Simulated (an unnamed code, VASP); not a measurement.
Two plane-wave programs on Ni

```
Ni
1.0
    -2.86115    2.86115    2.86115
     2.86115   -2.86115    2.86115
     2.86115    2.86115   -2.86115
Ni
8
Cartesian
  0.5894 0.5894 0.5894
  -0.5894 2.2718 0.5894
  0.5894 -0.5894 2.2718
  2.2718 0.5894 -0.5894
  2.2718 2.2718 2.2718
  0.5894 3.4505 -0.5894
  -0.5894 0.5894 3.4505
  3.4505 -0.5894 0.5894
```

Alike in both runs: task relaxation of cell and atoms; functional PBE; k mesh 4 × 4 × 4; occupations gaussian, width 0.1 eV; collinear spin.

```csv
,VASP,unnamed code
version,VASP 6.6.1,unnamed code
potentials or method,"VASP PAW PBE potentials, release 64 (Ni)","scalar-relativistic, plane waves, PAW"
plane-wave cutoff (eV),600,420
valence electrons in the cell,80,144
```

The unnamed code gave:

```
gap on the k mesh at the Fermi level, each at its own relaxed structure (eV) : none
net moment per atom (μB)                                                     : 0.87
size of the moment on the site where the two differ most (μB)                : 0.89
relaxed volume (Å³/atom)                                                     : 14.00
relaxed cell length with the largest relative difference (Å)                 : 5.259
energy change over the relaxation (meV/atom)                                 : -376
```

Task: What did VASP give for the same quantities?

Result: gap on the k mesh at the Fermi level, each at its own relaxed structure (eV): none; net moment per atom (μB): 0.81; size of the moment on the site where the two differ most (μB): 0.82; relaxed volume (Å³/atom): 14.08; relaxed cell length with the largest relative difference (Å): 5.270; energy change over the relaxation (meV/atom): -362.

Site moments also hang on the region over which each program counts them. A gap of «none» marks a metal or a gap that the smearing closes. The two sets of potentials don't hold the same shells in valence.

Caveats: the k mesh is coarse (spacing up to 0.39 Å⁻¹), so the values aren't converged; the volume moved by over 15 % (VASP).
